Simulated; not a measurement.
## SiN: input and output

Input file of the program:

```yaml
crystal:
  lattice:
    - [-0.07161187, 2.09849766, 2.06484774]
    - [2.05546643, -0.02302758, 2.01626346]
    - [2.00407857, 1.99852551, 0.02836028]
  atoms:
    - { symbol: "N", position: [0.484062, 0.514263, 0.499254] }
    - { symbol: Si, position: [0.00753, 0.995761, 0.993142] }
kpoints:
  mp_grid: { grid: [7, 7, 8], shift: [0.0, 0.5, 0.5] }
magnetization:
  spin_polarized: false
scf:
  occupations: { method: fermi_dirac }
  lower_state_search: "off"
  max_iter: 200
hamiltonian:
  pseudopotentials: { kind: paw }
  xc: r2scan
basis:
  ecutwfc: 500
  fft_grid_basis: typed
output:
  forces: true
  stress: true
  eigenvalues: true
  bader: true
  populations: true
  elf: true
  write_potential: true
  volumetric_format: npy
  dos:
    e_range: [-12, 8]
    de: 0.05
    projected: { site_lists: { "N": ["N"], Si: [Si] } }
checkpoint:
  read: saved_state
```

The run starts from an earlier solution of this cell. 

Excerpt of what it printed:

```
SCF iter   1: F=-1022.6825 eV  Δρ=9.37e-4  dr2=1.09e-5  dr2_τ=3.22e-3
SCF iter   2: F=-1022.6828 eV  Δρ=4.59e-4  dr2=4.28e-6  dr2_τ=4.65e-6
SCF iter   3: F=-1022.6828 eV  Δρ=2.36e-4  dr2=7.25e-7  dr2_τ=1.27e-6
SCF iter   4: F=-1022.6828 eV  Δρ=8.54e-5  dr2=8.95e-8  dr2_τ=1.49e-7
SCF iter   5: F=-1022.6828 eV  Δρ=1.55e-5  dr2=7.88e-9  dr2_τ=4.84e-9
Free energy (F): -1022.6828 eV
Harris-Foulkes:  -1022.6828 eV  (|F-HF|=7.12e-8)
Internal energy: -1022.6603 eV  (E = F + TS)
E sigma→0 (E₀):  -1022.6715 eV
Entropy (-TS):   -0.0225 eV (-11.242 meV/atom)
Fermi energy:    16.0815 eV
--- Forces (eV/Å), atoms counted from 1 ---
  atom   1  N      0.2994    -0.2468    -0.0607
  atom   2  Si    -0.2994     0.2468     0.0607
--- Stress (GPa, compression-positive) ---
       22.3666      -0.2487       0.5705
       -0.2487      24.2108      -0.7349
        0.5705      -0.7349      22.6978
  P = ⅓ Tr σ = 23.0917 GPa (230.917 kbar)
--- Löwdin populations: 2 sites ---
  site symbol       q [e]
     0      N      5.8029
     1     Si      3.0749
  spilling = 0.0136 (of n_electrons = 9.0000)
```

Origin: a known structure type with other elements, at an estimated volume, so it need not be a known compound. Caveats: many states at the Fermi level without spin polarisation, so a magnetic state may lie lower; the k mesh is coarse if the cell is a metal; atoms or cell far from equilibrium.

Run time: the run behind this (2 atoms in its input) took 30 s of wall time on one thread (processor not recorded). The program was a development build.
